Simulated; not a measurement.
A plane-wave DFT run (scalar-relativistic PAW potentials unless the input names others): input and command.

```yaml
crystal:
  lattice:
    - [3.2709157894, 0.0, 0.0]
    - [-1.6354578947, 2.8326961672, 0.0]
    - [0.0, 0.0, 28.0]
  atoms:
    - { symbol: Xx, position: [0.3333333333, 0.6666666667, 0.5] }
    - { symbol: O, position: [0.6666666667, 0.3333333333, 0.5] }
  periodic: [true, true, false]
basis:
  ecutwfc: 420
kpoints:
  mp_grid: { grid: [12, 12, 1] }
hamiltonian:
  xc: pbe
  dispersion: d3bj
scf:
  occupations: { method: gaussian, width: 0.02 }
  max_iter: 60
output:
  forces: true
  eigenvalues: true
  stress: true
efield:
  axis: 3
  amplitude: 0.35
```

```bash
dft run input.yaml --threads 1 --pin off --max-ram 2560MiB --backend cpu --events-out ev --progress --plain --runs-dir out
```

Task: What will the program do with this input?

Result: The program refuses it, because of an unknown element (crystal.atoms[0].symbol: "Zn" → "Xx"). With the sound run's settings it is accepted.

Abridged log:
```
Error: YAML parse error: error: line 7 column 17: `Xx` is not an element symbol (H … Og, case-exact)
 --> <input>:7:17
  |
5 |     - [0.0, 0.0, 28.0]
6 |   atoms:
7 |     - { symbol: Xx, position: [0.3333333333, 0.6666666667, 0.5] }
  |                 ^ `Xx` is not an element symbol (H … Og, case-exact)
8 |     - { symbol: O, position: [0.6666666667, 0.3333333333, 0.5] }
9 |   periodic: [true, true, false]
  |
```